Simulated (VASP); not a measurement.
# Si49H20 in VASP: a series of runs

Aim: see how the results for Si49H20 move with the level of theory and the settings. Levels: optB86b-vdW, rev-vdW-DF2, LDA, PBEsol. Tasks: single point.

Program: VASP 6.6.1. These are calculated values, not measurements. Logs are shortened: lines on timing, memory, paths and dates and some standing lists are left out, and cuts for length are marked.

## 1. The structure

The cell holds a slab with vacuum, 69 atoms: a = 10.862 Å, b = 10.862 Å, c = 23.428 Å, α = 90.00°, β = 90.00°, γ = 90.00°.

The cell was built by a generator and needn't be a form met in nature.

## 2. Single point, optB86b-vdW

INCAR

```
SYSTEM = Si49H20
PREC     = Accurate       ! precision mode
ENCUT    = 400            ! plane-wave cutoff, eV
EDIFF    = 1E-6           ! SCF threshold, eV
ISMEAR   = 0              ! smearing method
SIGMA    = 0.05           ! smearing width, eV
LREAL    = Auto         
LASPH    = .True.         ! aspherical terms in the spheres
NELM     = 60             ! most SCF steps
ALGO     = Fast           ! electronic algorithm
ISIF     = 2              ! what is computed and relaxed
LWAVE    = .False.        ! write WAVECAR
LCHARG   = .False.        ! write CHGCAR
GGA      = MK             ! functional
LUSE_VDW = .True.       
AGGAC    = 0.0          
PARAM1   = 0.1234       
PARAM2   = 1.0          
NBANDS   = 148            ! bands
ISYM     = 0            
LUSENCCL = .False.
```

KPOINTS

```
regular mesh
0
Gamma
  1 1 1
  0 0 0
```

POSCAR

```
Si49H20                                 
1.0
    7.6805938572      7.6805938572      0.0000000000
   -7.6805938572      7.6805938572      0.0000000000
    0.0000000000      0.0000000000     23.4276500000
  Si              H             
    49    20
Selective dynamics
Direct
     0.6850383162351646    0.3150121100616958    0.4099184903561716   T   T   T
     0.8140858875300054    0.6823086022737935    0.4098333697256737   T   T   T
     0.0494579217264830    0.9506344573004785    0.4285072289814042   T   T   T
     0.3177077541478847    0.1859614263239600    0.4098209525643136   T   T   T
     0.9631238789279460    0.5402076259802737    0.4383994230680227   T   T   T
     0.2057066128554372    0.7942369069222830    0.4273967363389163   T   T   T
[... 32 lines left out ...]
     0.5026418868546390    0.9970600872451719    0.2028099566450843   T   T   T
     0.4954383358492415    0.5045680675757545    0.2026988497114668   T   T   T
     0.8750000000000000    0.3750000000000000    0.1455075519999980   F   F   F
     0.8750000000000000    0.8750000000000000    0.1455075519999980   F   F   F
     0.1250000000000000    0.1250000000000000    0.1455075519999980   F   F   F
     0.3750000000000000    0.3750000000000000    0.1455075519999980   F   F   F
     0.1250000000000000    0.6250000000000000    0.1455075519999980   F   F   F
     0.3750000000000000    0.8750000000000000    0.1455075519999980   F   F   F
     0.6250000000000000    0.1250000000000000    0.1455075519999980   F   F   F
     0.6250000000000000    0.6250000000000000    0.1455075519999980   F   F   F
     0.2550010235874236    0.7446273975958836    0.5223667086915713   T   T   T
     0.9516281893000027    0.2983718106999973    0.1067115139999970   F   F   F
     0.7983718106999973    0.4516281893000027    0.1067115139999970   F   F   F
     0.9516281893000027    0.7983718106999973    0.1067115139999970   F   F   F
     0.7983718106999973    0.9516281893000027    0.1067115139999970   F   F   F
     0.2016281893000027    0.0483718106999973    0.1067115139999970   F   F   F
     0.0483718106999973    0.2016281893000027    0.1067115139999970   F   F   F
[... 8 lines left out ...]
     0.7016281893000027    0.5483718106999973    0.1067115139999970   F   F   F
     0.5483718106999973    0.7016281893000027    0.1067115139999970   F   F   F
     0.3854560560986923    0.7799851084735716    0.5344095311556480   T   T   T
     0.1726207147695842    0.8119150971005193    0.5628575143623769   T   T   T
     0.2398815561407227    0.6092858544176868    0.5315903231516559   T   T   T
     0.0124524336931182    0.9876206492621189    0.4878064830548777   T   T   T
```

Potentials or basis: VASP PAW PBE potentials, release 64 (Si, H).

Command:

```
$ cat potpaw_PBE.64/Si/POTCAR potpaw_PBE.64/H/POTCAR > POTCAR
$ mpirun -np 1 vasp_gam > vasp.out
```

OUTCAR:

```text
SYSTEM = Si49H20
   PREC = Accurate
   ENCUT = 400
   EDIFF = 1E-6
   ISMEAR = 0
   LREAL = Auto
   LASPH = .True.
   NELM = 60
   ISIF = 2
   GGA = MK
   ISYM = 0

 ion  position               nearest neighbor table
   1  0.685  0.315  0.410-   9 2.34  15 2.34   8 2.35  24 3.13  20 3.13
   2  0.814  0.682  0.410-  16 2.33  10 2.33   5 2.33  24 3.09
   3  0.049  0.951  0.429-  69 1.50  11 2.35  10 2.35   6 2.40
   4  0.318  0.186  0.410-  12 2.33  11 2.33   7 2.33  20 3.09
   5  0.963  0.540  0.438-   2 2.33   9 2.37  13 2.38
   6  0.206  0.794  0.427-  49 2.35  13 2.36  14 2.36   3 2.40
   7  0.460  0.037  0.438-   4 2.33  15 2.37  14 2.38
   8  0.539  0.461  0.440-   1 2.35  12 2.37  16 2.37
   9  0.874  0.390  0.377-   1 2.34   5 2.37  17 2.37  24 2.37
  10  0.883  0.872  0.376-   2 2.33   3 2.35  23 2.37  18 2.38
  11  0.128  0.117  0.376-   4 2.33   3 2.35  17 2.37  19 2.38
  12  0.388  0.377  0.378-   4 2.33   8 2.37  21 2.38  20 2.38
  13  0.113  0.630  0.377-  18 2.33   6 2.36  21 2.37   5 2.38
  14  0.370  0.887  0.377-  19 2.33   6 2.36  22 2.37   7 2.38
  15  0.610  0.126  0.377-   1 2.34   7 2.37  23 2.37  20 2.37
  16  0.623  0.612  0.378-   2 2.33   8 2.37  22 2.38  24 2.38
  17  0.998  0.252  0.324-  11 2.37   9 2.37  29 2.37  25 2.38
  18  0.002  0.750  0.312-  27 2.32  26 2.32  13 2.33  10 2.38
  19  0.250  0.998  0.312-  27 2.32  28 2.32  14 2.33  11 2.38
  20  0.498  0.251  0.312-  28 2.32  32 2.33  15 2.37  12 2.38   4 3.09   1 3.13
  21  0.249  0.501  0.325-  13 2.37  12 2.38  30 2.38  29 2.38
  22  0.499  0.751  0.325-  14 2.37  16 2.38  30 2.38  31 2.38
  23  0.748  0.002  0.324-  10 2.37  15 2.37  31 2.37  25 2.38
  24  0.749  0.502  0.312-  26 2.32  32 2.33   9 2.37  16 2.38   2 3.09   1 3.13
  25  0.873  0.127  0.265-  33 2.37  23 2.38  17 2.38  35 2.38
  26  0.876  0.625  0.257-  18 2.32  24 2.32  37 2.33  34 2.33
  27  0.124  0.876  0.256-  18 2.32  19 2.32  38 2.33  35 2.33
  28  0.375  0.124  0.257-  19 2.32  20 2.32  39 2.33  36 2.33
  29  0.126  0.375  0.265-  17 2.37  36 2.38  37 2.38  21 2.38
  30  0.373  0.627  0.265-  38 2.38  21 2.38  22 2.38  40 2.38
[... 17 lines left out ...]
  48  0.625  0.625  0.146-  64 1.49  65 1.49  34 2.34  40 2.34
  49  0.255  0.745  0.522-  67 1.49  68 1.49  66 1.49   6 2.35
  50  0.952  0.298  0.107-  41 1.49
  51  0.798  0.452  0.107-  41 1.49
  52  0.952  0.798  0.107-  42 1.49
  53  0.798  0.952  0.107-  42 1.49
  54  0.202  0.048  0.107-  43 1.49
  55  0.048  0.202  0.107-  43 1.49
[... 12 lines left out ...]
  68  0.240  0.609  0.532-  49 1.49
  69  0.012  0.988  0.488-   3 1.50

IMPORTANT INFORMATION: All symmetrisations will be switched off!
NOSYMM: (Re-)initialisation of all symmetry stuff for point group C_1.

----------------------------------------------------------------------------------------

                                     Primitive cell

  volume of cell :    2764.0655

  direct lattice vectors                    reciprocal lattice vectors
     7.680593857  7.680593857  0.000000000     0.065099133  0.065099133 -0.000000000
    -7.680593857  7.680593857  0.000000000    -0.065099133  0.065099133  0.000000000
     0.000000000  0.000000000 23.427650000     0.000000000 -0.000000000  0.042684606

  length of vectors
    10.862000000 10.862000000 23.427650000     0.092064077  0.092064077  0.042684606

  position of ions in fractional coordinates (direct lattice)
     0.685038316  0.315012110  0.409918490
     0.814085888  0.682308602  0.409833370
     0.049457922  0.950634457  0.428507229
     0.317707754  0.185961426  0.409820953
     0.963123879  0.540207626  0.438399423
     0.205706613  0.794236907  0.427396736
[... 61 lines left out ...]
     0.239881556  0.609285854  0.531590323
     0.012452434  0.987620649  0.487806483

  ion indices of the primitive-cell ions
   primitive index   ion index
                 1           1
                 2           2
                 3           3
                 4           4
                 5           5
                 6           6
[... 61 lines left out ...]
                68          68
                69          69

----------------------------------------------------------------------------------------

 KPOINTS: regular mesh

Automatic generation of k-mesh.
 Grid dimensions read from file:
 generate k-points for:    1    1    1

 Generating k-lattice:

  Cartesian coordinates                     Fractional coordinates (reciprocal lattice)
     0.065099133  0.065099133 -0.000000000     1.000000000  0.000000000  0.000000000
    -0.065099133  0.065099133  0.000000000     0.000000000  1.000000000  0.000000000
     0.000000000 -0.000000000  0.042684606     0.000000000  0.000000000  1.000000000

  Length of vectors
     0.092064077  0.092064077  0.042684606

  Shift w.r.t. Gamma in fractional coordinates (k-lattice)
     0.000000000  0.000000000  0.000000000

 Subroutine IBZKPT returns following result:
 ===========================================

 Found      1 irreducible k-points:

 Following reciprocal coordinates:
            Coordinates               Weight
  0.000000  0.000000  0.000000      1.000000
   k-points           NKPTS =      1   k-points in BZ     NKDIM =      1   number of bands    NBANDS=    148
   number of dos      NEDOS =    301   number of ions     NIONS =     69
   total plane-waves  NPLWV = 829440
   dimension x,y,z NGX =    72 NGY =   72 NGZ =  160
   dimension x,y,z NGXF=   144 NGYF=  144 NGZF=  320
   ions per type =              49  20
   NGX,Y,Z   is equivalent  to a cutoff of  11.02, 11.02, 11.35 a.u.
   NGXF,Y,Z  is equivalent  to a cutoff of  22.04, 22.04, 22.71 a.u.
 SYSTEM =  Si49H20
   PREC   = accura    normal or accurate (medium, high low for compatibility)
   ISTART =      0    job   : 0-new  1-cont  2-samecut
   ICHARG =      2    charge: 1-file 2-atom 10-const
   ISPIN  =      1    spin polarized calculation?
   LNONCOLLINEAR =      F non collinear calculations
   LSORBIT =      F    spin-orbit coupling
   LASPH  =      T    aspherical Exc in radial PAW
   ENCUT  =  400.0 eV  29.40 Ry    5.42 a.u.  17.71 17.71 38.20*2*pi/ulx,y,z
   NELM   =     60;   NELMIN=  2; NELMDL= -5     # of ELM steps
   EDIFF  = 0.1E-05   stopping-criterion for ELM
   LREAL  =      T    real-space projection
   EDIFFG = 0.1E-04   stopping-criterion for IOM
   NSW    =      0    number of steps for IOM
   IBRION =     -1    ionic relax: 0-MD 1-quasi-New 2-CG
   NFREE  =      0    steps in history (QN), initial steepest desc. (CG)
   ISIF   =      2    stress and relaxation
   ISYM   =      0    0-nonsym 1-usesym 2-fastsym
   POTIM  = 0.5000    time-step for ionic-motion
   TEBEG  =    0.0;   TEEND  =   0.0 temperature during run
   PSTRESS=    0.0 pullay stress
   NELECT =     216.0000    total number of electrons
   NUPDOWN=      -1.0000    fix difference up-down
   EMIN   =  10.00;   EMAX   =-10.00  energy-range for DOS
   EFERMI =   0.00;   METHOD = LEGACY
   ISMEAR =     0;   SIGMA  =   0.05  broadening in eV -4-tet -1-fermi 0-gaus
   EFERMI_NEDOS =   21; number of points for ismear=-14 and -15
   IALGO  =     68    algorithm
   IMIX   =      4    mixing-type and parameters
     AMIX     =   0.40;   BMIX     =  1.00
     AMIX_MAG =   1.60;   BMIX_MAG =  1.00
  volume/ion in A,a.u.               =      40.06       270.33
  Fermi-wavevector in a.u.,A,eV,Ry     =   0.699912  1.322641  6.665175  0.489877
  Thomas-Fermi vector in A             =   1.783921
   LORBIT       =      0    0 simple, 1 ext, 2 COOP (PROOUT), +10 PAW based schemes
   GGA     = MK    functional components
   LHFCALC =     F    Hartree Fock is set to
   AEXX    =    0.0000 exact exchange contribution
   IVDW_NL    =     1    kernel type
   BPARAM     = 6.3000
   IVDW    =     0    specifies the selected vdW correction
   LEPSILON=     F    determine dielectric tensor
   LRPA    =     F    only Hartree local field effects (RPA)
 non-spin polarized calculation
 RMM-DIIS sequential band-by-band and
 Gauss-broadening in eV      SIGMA  =   0.05
  energy-cutoff  :      400.00
  volume of cell :     2764.07
 maximum number of plane-waves:     25105
 NGX is ok and might be reduce to    70
   NGX = 35   NGY = 35   NGZ = 77

 number of electron     215.9999971 magnetization

 Free energy of the ion-electron system (eV)
  ---------------------------------------------------
  ext. energy  EPLUGINS =         0.00000000
  ---------------------------------------------------
  free energy    TOTEN  =      -261.35668331 eV

  energy without entropy =     -261.35668331  energy(sigma->0) =     -261.35668331

 E-fermi :  -0.9449     XC(G=0):  -4.5316

 val. band max:       -1.2111812333   @ k =   0.0000   0.0000   0.0000
 cond. band min:      -0.7019025649   @ k =   0.0000   0.0000   0.0000
 fundamental gap:      0.5092786685
 Fermi energy:        -0.9448763416

 k-point     1 :       0.0000    0.0000    0.0000
  band No.  band energies     occupation
      1     -12.6605      2.00000
      2     -11.8154      2.00000
      3     -11.8073      2.00000
      4     -11.7652      2.00000
      5     -11.3760      2.00000
      6     -11.3691      2.00000
[... 112 lines left out ...]
    119       0.9762      0.00000
    120       1.0101      0.00000
 [bands above 120 left out]

------------------------ aborting loop because EDIFF is reached ----------------------------------------

  FORCE on cell =-STRESS in cart. coord.  units (eV):
  Direction    XX          YY          ZZ          XY          YZ          ZX
  --------------------------------------------------------------------------------------
  -------------------------------------------------------------------------------------
  Total       23.4468486     11.6897550      4.1243381      0.0009983     -0.0392307      1.0120494
  in kB       13.5908537      6.7759106      2.3906528      0.0005786     -0.0227399      0.5866296
  external PRESSURE =       7.5858057 kB  Pullay stress =       0.0000000 kB

 VOLUME and BASIS-vectors are now :
 -----------------------------------------------------------------------------
  energy-cutoff  :      400.00
  volume of cell :     2764.07
      direct lattice vectors                 reciprocal lattice vectors
     7.680593857  7.680593857  0.000000000     0.065099133  0.065099133 -0.000000000
    -7.680593857  7.680593857  0.000000000    -0.065099133  0.065099133  0.000000000
     0.000000000  0.000000000 23.427650000     0.000000000 -0.000000000  0.042684606

 POSITION                                       TOTAL-FORCE (eV/Angst)
 -----------------------------------------------------------------------------------
      2.84202      7.68098      9.60343        -0.048770      0.000092     -0.030316
      1.01213     11.49320      9.60143         0.077096     -0.005657     -0.045724
     -6.92157      7.68130     10.03892        -0.000888      0.000165      0.046614
      1.01189      3.86848      9.60114         0.077282      0.005805     -0.045380
      3.24825     11.54648     10.27067        -0.039352     -0.005613      0.096752
     -4.52026      7.68016     10.01290         0.024247     -0.000113      0.060420
[... 61 lines left out ...]
     -2.83724      6.52211     12.45391         0.040876     -0.024252      0.002099
     -7.48987      7.68116     11.42816        -0.027168      0.000245      0.055152
 -----------------------------------------------------------------------------------
    total drift:                               -0.000094      0.000307     -0.037563

  FREE ENERGIE OF THE ION-ELECTRON SYSTEM (eV)
  ---------------------------------------------------
  free  energy   TOTEN  =      -261.3566833106 eV

  energy  without entropy=     -261.3566833106  energy(sigma->0) =     -261.35668331

Total vdW correction in eV:     39.1534731
```

It took 2.1 min on 1 × NVIDIA H100 80GB with 1 thread of AMD EPYC 7R13 (Zen 3), shared host; peak memory 2 GiB.

What came out:

```
Free energy            : -261.3567 eV
Largest force          : 0.379 eV/Å
Band gap on the k mesh : 0.51 eV, direct
```

Forces on the atoms (eV/Å):
```
Si  -0.049  0.000 -0.030
Si   0.077 -0.006 -0.046
Si  -0.001  0.000  0.047
Si   0.077  0.006 -0.045
Si  -0.039 -0.006  0.097
Si   0.024  0.000  0.060
Si  -0.040  0.007  0.095
Si   0.041  0.000  0.100
Si  -0.003 -0.030  0.054
Si  -0.016 -0.037  0.044
Si  -0.016  0.038  0.044
Si   0.008 -0.018  0.053
Si   0.014 -0.012  0.051
Si   0.014  0.012  0.051
Si  -0.003  0.030  0.054
Si   0.008  0.018  0.052
Si   0.016 -0.002  0.004
Si  -0.034 -0.042  0.035
Si  -0.034  0.043  0.035
Si   0.000 -0.010  0.099
Si  -0.001  0.001  0.003
Si  -0.001 -0.001  0.003
Si   0.016  0.002  0.004
Si   0.000  0.010  0.099
Si   0.008  0.000 -0.003
Si  -0.015  0.006 -0.017
Si   0.001  0.000 -0.024
Si  -0.015 -0.005 -0.017
Si  -0.004 -0.012 -0.004
Si   0.002  0.000 -0.017
Si  -0.004  0.012 -0.004
Si   0.003  0.000 -0.028
Si   0.015  0.000 -0.022
Si   0.003 -0.004 -0.027
Si   0.003  0.000 -0.009
Si   0.003  0.004 -0.027
Si   0.019  0.004 -0.024
Si   0.017  0.000 -0.023
Si   0.019 -0.004 -0.024
Si  -0.006  0.000 -0.019
Si   0.264  0.025 -0.089
Si  -0.352 -0.020 -0.138
Si  -0.352  0.020 -0.139
Si  -0.327 -0.003 -0.109
Si   0.300 -0.001 -0.145
Si   0.299  0.001 -0.144
Si   0.264 -0.024 -0.088
Si  -0.328  0.003 -0.110
Si   0.029  0.000  0.021
H   -0.318 -0.023 -0.025
H    0.299  0.023  0.052
H   -0.293  0.028  0.069
H    0.329 -0.025 -0.047
H   -0.293 -0.028  0.069
H    0.329  0.025 -0.047
H   -0.293  0.026  0.065
H    0.335 -0.030 -0.036
H   -0.332  0.008 -0.037
H    0.302 -0.016  0.048
H   -0.331 -0.008 -0.037
H    0.302  0.016  0.048
H   -0.318  0.023 -0.025
H    0.299 -0.023  0.052
H   -0.292 -0.026  0.066
H    0.335  0.030 -0.037
H    0.032  0.027  0.009
H   -0.010 -0.008  0.027
H    0.041 -0.024  0.002
H   -0.027  0.000  0.055
```

Caveat: the PAW data sets were made with another functional, which shifts forces and pressure a little.

## 3. Single point, rev-vdW-DF2

Changes to INCAR since step 2:

```diff
@@ -17,3 +17,4 @@
 PARAM1   = 0.1234       
-PARAM2   = 1.0          
+PARAM2   = 0.711357     
+ZAB_VDW  = -1.8867      
 NBANDS   = 148            ! bands
```

KPOINTS is that of step 2.

POSCAR is that of step 2.

Potentials or basis: VASP PAW PBE potentials, release 64 (Si, H).

Command:

```
$ cat potpaw_PBE.64/Si/POTCAR potpaw_PBE.64/H/POTCAR > POTCAR
$ mpirun -np 1 vasp_gam > vasp.out
```

It took 2.2 min on 1 × NVIDIA H100 80GB with 1 thread of AMD EPYC 7R13 (Zen 3), shared host; peak memory 2 GiB.

Results (log left out):

```
Free energy            : -267.2079 eV
Largest force          : 0.388 eV/Å
Band gap on the k mesh : 0.50 eV, direct
```

Forces in eV/Å, atoms in the order of the input:
```
Si  -0.041  0.000 -0.019
Si   0.068 -0.004 -0.037
Si  -0.012  0.000  0.062
Si   0.068  0.004 -0.037
Si  -0.040 -0.004  0.093
Si   0.027  0.000  0.060
Si  -0.041  0.005  0.091
Si   0.040  0.000  0.098
Si  -0.001 -0.035  0.054
Si  -0.015 -0.040  0.045
Si  -0.015  0.040  0.046
Si   0.007 -0.024  0.054
Si   0.017 -0.008  0.051
Si   0.017  0.007  0.052
Si  -0.001  0.035  0.054
Si   0.007  0.024  0.054
Si   0.016 -0.002  0.005
Si  -0.033 -0.041  0.028
Si  -0.033  0.041  0.028
Si   0.001 -0.011  0.089
Si  -0.002  0.002  0.004
Si  -0.002 -0.002  0.004
Si   0.016  0.002  0.005
Si   0.001  0.011  0.089
Si   0.007  0.000 -0.001
Si  -0.016  0.005 -0.014
Si   0.004  0.000 -0.020
Si  -0.016 -0.005 -0.014
Si  -0.004 -0.013 -0.002
Si   0.001  0.000 -0.016
Si  -0.004  0.013 -0.002
Si   0.004  0.000 -0.024
Si   0.013  0.000 -0.022
Si   0.006 -0.004 -0.026
Si   0.005  0.000 -0.008
Si   0.006  0.004 -0.026
Si   0.017  0.004 -0.023
Si   0.014  0.000 -0.022
Si   0.017 -0.004 -0.023
Si  -0.004  0.000 -0.018
Si   0.264  0.024 -0.110
Si  -0.353 -0.020 -0.159
Si  -0.353  0.021 -0.160
Si  -0.328 -0.003 -0.130
Si   0.300  0.000 -0.165
Si   0.300  0.001 -0.165
Si   0.264 -0.023 -0.109
Si  -0.329  0.003 -0.131
Si   0.033  0.000  0.036
H   -0.325 -0.023 -0.016
H    0.306  0.024  0.059
H   -0.299  0.028  0.076
H    0.336 -0.025 -0.039
H   -0.300 -0.028  0.076
H    0.336  0.025 -0.039
H   -0.299  0.026  0.073
H    0.342 -0.030 -0.028
H   -0.338  0.008 -0.028
H    0.309 -0.016  0.056
H   -0.338 -0.008 -0.028
H    0.309  0.016  0.056
H   -0.325  0.023 -0.016
H    0.306 -0.023  0.059
H   -0.299 -0.026  0.074
H    0.342  0.030 -0.028
H    0.025  0.018  0.008
H    0.000 -0.007  0.021
H    0.034 -0.016  0.002
H   -0.020  0.000  0.044
```

Levels at points of the mesh, in eV from the valence-band top:
| k point | band 104 | band 105 | band 106 | band 107 | band 108 | band 109 | band 110 | band 111 | band 112 | band 113 |
| --- | --- | --- | --- | --- | --- | --- | --- | --- | --- | --- |
| (0.00, 0.00, 0.00) | -0.48 | -0.37 | -0.28 | -0.14 | 0.00 | 0.50 | 1.11 | 1.22 | 1.27 | 1.29 |

Caveat: the PAW data sets were made with another functional, which shifts forces and pressure a little.

[end of part 1 of 3]
